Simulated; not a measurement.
**From formation energies to a reaction energy: Zn3Cd2S5**

Theory: DFT PBE, scalar-relativistic, plane waves, PAW. All cells share a 420 eV cutoff and Γ-centred k meshes spaced at most about 0.3 Å⁻¹ (2π included). No spin polarisation.

Energies over the elements count from the elements' standard structures at the same level, with no fitted energy shifts.

Temperature and zero-point effects are left out. The reference form of S is held partly by dispersion forces, which this level lacks.

A trial structure of Zn3Cd2S5 (reached from: Zn and Cd ordered on zinc blende sites; relaxed: space group I-4m2 (No. 119), a = 3.962 Å, c = 28.481 Å) has a formation energy of -0.741 eV/atom. At its composition the lowest mixture among the elements and 10 reference phases computed alike (others may be missing) consists of these:

```json
{"phase": "CdS (P6_3mc)", "source": "COD", "ΔE_f (eV/atom)": "-0.660"}
{"phase": "ZnS (F-43m)", "source": "COD", "ΔE_f (eV/atom)": "-0.822"}
```

Q: Write the balanced decomposition and find its energy per atom, per formula unit and per mole of formula units.

A: Balancing Zn, Cd and S gives Zn3Cd2S5 → 2 CdS + 3 ZnS. The left side holds 10 atoms, and the products take 4/10 (CdS) and 6/10 (ZnS) of them. The mixture therefore lies at 4/10 × (-0.660) + 6/10 × (-0.822) = -0.757 eV/atom. The reaction energy is -0.757 − (-0.741) = -0.016 eV/atom. Times 10 atoms that is -0.160 eV per Zn3Cd2S5, and times 96.485 it is -15 kJ per mole of Zn3Cd2S5. Decomposition is downhill, so the trial structure is unstable against this mixture. A margin this small is within the errors of the functional.
